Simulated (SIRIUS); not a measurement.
# ReS2 (Fm-3m) in SIRIUS: reference runs

Reference runs on ReS2: the cell as given.

Program: SIRIUS 7.10.0. These are calculated values, not measurements. Logs are shortened: lines on timing, memory, paths and dates and some standing lists are left out, and cuts for length are marked. The log counts tension as positive stress, the text compression.

## Step 1: The crystal as given

It takes space group Fm-3m (No. 225, cubic). Conventional cell: a = 5.944 Å, b = 5.944 Å, c = 5.944 Å, α = 90.00°, β = 90.00°, γ = 90.00°. Re (site symmetry m-3m) is surrounded by 8 S at 2.57 Å. S (site symmetry -43m) has 4 Re at 2.57 Å as nearest neighbours.

Measurements of this composition are mostly on another form, of space group No. 2.

## Step 2: Single point, PBE

The input, sirius.json:

```json
{
  "control": {
    "processing_unit": "cpu",
    "verbosity": 2,
    "num_bands_to_print": 22,
    "print_forces": true,
    "print_stress": true
  },
  "parameters": {
    "electronic_structure_method": "pseudopotential",
    "xc_functionals": ["XC_GGA_X_PBE", "XC_GGA_C_PBE"],
    "gk_cutoff": 8.5,
    "pw_cutoff": 17.0,
    "ngridk": [8, 8, 8],
    "shiftk": [0, 0, 0],
    "smearing": "fermi_dirac",
    "smearing_width": 0.0018374661,
    "num_bands": 22,
    "num_mag_dims": 0,
    "num_dft_iter": 100,
    "energy_tol": 1e-08,
    "density_tol": 1e-06
  },
  "iterative_solver": {
    "type": "davidson",
    "min_tolerance": 1e-09,
    "tolerance_scale": [0.1, 0.25]
  },
  "mixer": {
    "type": "anderson",
    "beta": 0.7,
    "max_history": 8
  },
  "settings": {
    "tol_ne": 1e-10,
    "pseudo_grid_cutoff": 6.5
  },
  "unit_cell": {
    "lattice_vectors": [
      [0.0, 5.616235428825, 5.616235428825],
      [5.616235428825, 0.0, 5.616235428825],
      [5.616235428825, 5.616235428825, 0.0]
    ],
    "atom_coordinate_units": "lattice",
    "atom_types": ["Re", "S"],
    "atom_files": {
      "Re": "Re.json",
      "S": "S.json"
    },
    "atoms": {
      "Re": [
        [0.0, 0.0, 0.0]
      ],
      "S": [
        [0.25, 0.25, 0.25],
        [0.75, 0.75, 0.75]
      ]
    }
  }
}
```

Potentials or basis: PseudoDojo 0.4.1 PBE standard (scalar relativistic).

Run with:

```console
> upf_to_json Re.upf
> upf_to_json S.upf
> OMP_NUM_THREADS=1 sirius.scf --input=sirius.json --output=out.json --task=0
```

Output:

```text
[info] SIRIUS version : 7.10.0
[info] number of MPI ranks           : 1
[info] MPI grid                      : 1 1
[info] maximum number of OMP threads : 1
[fft] FFT context for density and potential
[fft] =====================================
[fft]   comm size                             : 1
[fft]   plane wave cutoff                     : 17
[fft]   grid size                             : 45 45 45   total : 91125
[fft]   grid limits                           : -22 22   -22 22   -22 22
[fft]   number of G-vectors within the cutoff : 14802
[fft]   local number of G-vectors             : 14802
[fft]   number of G-shells                    : 805
[fft] FFT context for coarse grid
[fft] =====================================
[fft]   comm size                             : 1
[fft]   plane wave cutoff                     : 17
[fft]   grid size                             : 45 45 45   total : 91125
[fft]   grid limits                           : -22 22   -22 22   -22 22
[fft]   number of G-vectors within the cutoff : 14802
[fft]   local number of G-vectors             : 14802
[fft]   number of G-shells                    : 805
[unit cell] lattice vectors
[unit cell]   a1 :       0.0000000000      5.6162354288      5.6162354288
[unit cell]   a2 :       5.6162354288      0.0000000000      5.6162354288
[unit cell]   a3 :       5.6162354288      5.6162354288      0.0000000000
[unit cell] reciprocal lattice vectors
[unit cell]   b1 :      -0.5593769516      0.5593769516      0.5593769516
[unit cell]   b2 :       0.5593769516     -0.5593769516      0.5593769516
[unit cell]   b3 :       0.5593769516      0.5593769516     -0.5593769516
[unit cell] unit cell volume :       354.29572344 [a.u.^3]
[unit cell] 1/sqrt(omega)    :         0.05312721
[unit cell] MT volume        :         0.00000000 ( 0.00%)
[unit cell] IT volume        :       354.29572344 (100.00%)
[unit cell] number of atom types : 2
[unit cell] type id : 0 symbol : Re mt_radius :  13.770000 num_atoms : 1
[unit cell] type id : 1 symbol :  S mt_radius :  11.450000 num_atoms : 2
[unit cell] total number of atoms : 3
[unit cell] number of symmetry classes : 2
[unit cell] number of PAW atoms : 0
[unit cell] atom id  type id  class id             position                      vector_field
[unit cell] ------------------------------------------------------------------------------------------
[unit cell]      0        0        0      0.00000   0.00000   0.00000      0.00000   0.00000   0.00000
[... 339 lines left out ...]
[find] Total energy                   :    -108.85592705 (Ha),    -217.71185409 (Ry)
[find] Free energy (E-TS)             :    -108.85723705 (Ha),    -217.71447409 (Ry)
[find] band gap (eV)                  :       0.00000000
[find] Efermi                         :       0.43231142
[find] iteration : 11, RMS : 2.469382231243e-07, energy difference : -3.136534587611e-09
[find] Hartree energy of density residual : 5.069262823281e-11
[find] bands are converged : true
[find] iterative solver converged : true
[find] converged after 12 SCF iterations!
[find] Charges and magnetic moments
[find] --------------------------------------------------------------------------------
[find] total charge          : 27.000000
[find] Energy
[find] --------------------------------------------------------------------------------
[find] valence_eval_sum               :      -7.12138827
[find] <rho|V^{XC}>                   :     -18.68440828
[find] <rho|E^{XC}>                   :     -23.57960249
[find] <mag|B^{XC}>                   :       0.00000000
[find] <rho|V^{H}>                    :      39.76228963
[find] one-electron contribution      :     -28.19926962 (Ha),     -56.39853924 (Ry)
[find] hartree contribution           :      19.88114482
[find] xc contribution                :     -23.57960249
[find] ewald contribution             :     -76.95821226
[find] PAW contribution               :       0.00000000
[find] smearing (-TS)                 :      -0.00131000
[find] SCF correction                 :       0.00001250
[find] Total energy                   :    -108.85592705 (Ha),    -217.71185409 (Ry)
[find] Free energy (E-TS)             :    -108.85723705 (Ha),    -217.71447409 (Ry)
[find] band gap (eV)                  :       0.00000000
[find] Efermi                         :       0.43231142
[ground_state] === stress tensor components [kbar] ===
[ground_state] === stress_kin ===
[ground_state] -17378.899642   -0.000000   -0.000000
[ground_state]    -0.000000-17378.899642    0.000000
[ground_state]    -0.000000    0.000000-17378.899642
[ground_state] === stress_har ===
[ground_state] -5503.156069   -0.000000   -0.000000
[ground_state]    -0.000000-5503.156069    0.000000
[ground_state]    -0.000000    0.000000-5503.156069
[ground_state] === stress_ewald ===
[ground_state] 21302.246766    0.000000   -0.000000
[ground_state]     0.00000021302.246766   -0.000000
[ground_state]    -0.000000   -0.00000021302.246766
[ground_state] === stress_vloc ===
[ground_state]  5723.204020    0.000000    0.000000
[ground_state]     0.000000 5723.204020   -0.000000
[ground_state]     0.000000   -0.000000 5723.204020
[ground_state] === stress_xc ===
[ground_state] -3896.969046   -0.000000    0.000000
[ground_state]    -0.000000-3896.969046    0.000000
[ground_state]     0.000000    0.000000-3896.969046
[ground_state] === stress_core ===
[ground_state]  8665.545079    0.000000   -0.000000
[ground_state]     0.000000 8665.545079   -0.000000
[ground_state]    -0.000000   -0.000000 8665.545079
[ground_state] === stress_nonloc ===
[ground_state] -8785.884488   -0.000000   -0.000000
[ground_state]    -0.000000-8785.884488    0.000000
[ground_state]    -0.000000    0.000000-8785.884488
[ground_state] === stress_us_nl ===
[ground_state] -8785.884488   -0.000000   -0.000000
[ground_state]    -0.000000-8785.884488    0.000000
[ground_state]    -0.000000    0.000000-8785.884488
[ground_state] === stress_total ===
[ground_state]   126.086619    0.000000   -0.000000
[ground_state]     0.000000  126.086619   -0.000000
[ground_state]    -0.000000   -0.000000  126.086619
[ground_state] ==== total Forces in Ha/bohr =====
[ground_state] atom:    0, force:       0.0000000      0.0000000      0.0000000
[ground_state] atom:    1, force:       0.0000000      0.0000000      0.0000000
[ground_state] atom:    2, force:      -0.0000000      0.0000000     -0.0000000
[ground_state] ==== ultrasoft contribution from Qij =====
[ground_state] atom:    0, force:       0.0000000      0.0000000      0.0000000
[ground_state] atom:    1, force:       0.0000000      0.0000000      0.0000000
[ground_state] atom:    2, force:       0.0000000      0.0000000      0.0000000
[ground_state] ==== non-local contribution from Beta-projector =====
[ground_state] atom:    0, force:       0.0000000      0.0000000      0.0000000
[ground_state] atom:    1, force:       0.0000000      0.0000000      0.0000000
[ground_state] atom:    2, force:      -0.0000000      0.0000000     -0.0000000
[ground_state] ==== contribution from local potential =====
[ground_state] atom:    0, force:       0.0000000      0.0000000      0.0000000
[ground_state] atom:    1, force:       0.0000000      0.0000000      0.0000000
[ground_state] atom:    2, force:      -0.0000000     -0.0000000     -0.0000000
[ground_state] ==== contribution from core density =====
[ground_state] atom:    0, force:       0.0000000      0.0000000      0.0000000
[ground_state] atom:    1, force:       0.0000000      0.0000000      0.0000000
[ground_state] atom:    2, force:       0.0000000      0.0000000      0.0000000
[ground_state] ==== Ewald forces from ions =====
[ground_state] atom:    0, force:       0.0000000      0.0000000      0.0000000
[ground_state] atom:    1, force:      -0.0000000     -0.0000000     -0.0000000
[ground_state] atom:    2, force:       0.0000000      0.0000000     -0.0000000
[~DFT_ground_state] local op. applied: 19276
[~DFT_ground_state] evp. work count: 3578.85
[~DFT_ground_state] number of iterative solver steps: 1428
```

Run time: 78 s. Hardware: 1 thread of Arm Neoverse V1, shared host; peak memory 0.43 GiB.

Results:

```
Free energy            : -2962.1563 eV
Pressure               : -12.6 GPa
Band gap on the k mesh : none (metal or under the smearing width)
```

## Step 3: Single point, PBE

Edit sirius.json of step 2 so:

```diff
@@ -46,4 +46,4 @@
     "atom_files": {
-      "Re": "Re.json",
-      "S": "S.json"
+      "S": "S.json",
+      "Re": "Re.json"
     },
```

Potentials or basis: PseudoDojo 0.4.1 PBE standard (scalar relativistic).

Run with:

```console
> upf_to_json S.upf
> upf_to_json Re.upf
> OMP_NUM_THREADS=1 sirius.scf --input=sirius.json --output=out.json --task=0
```

It took 61 s on 1 thread of Arm Neoverse V2, shared host; peak memory 0.43 GiB.

The run converged. Its results:

```yaml
Free_energy: -2962.1563 eV
Pressure: -12.6 GPa
Band_gap_on_the_k_mesh: none (metal or under the smearing width)
```
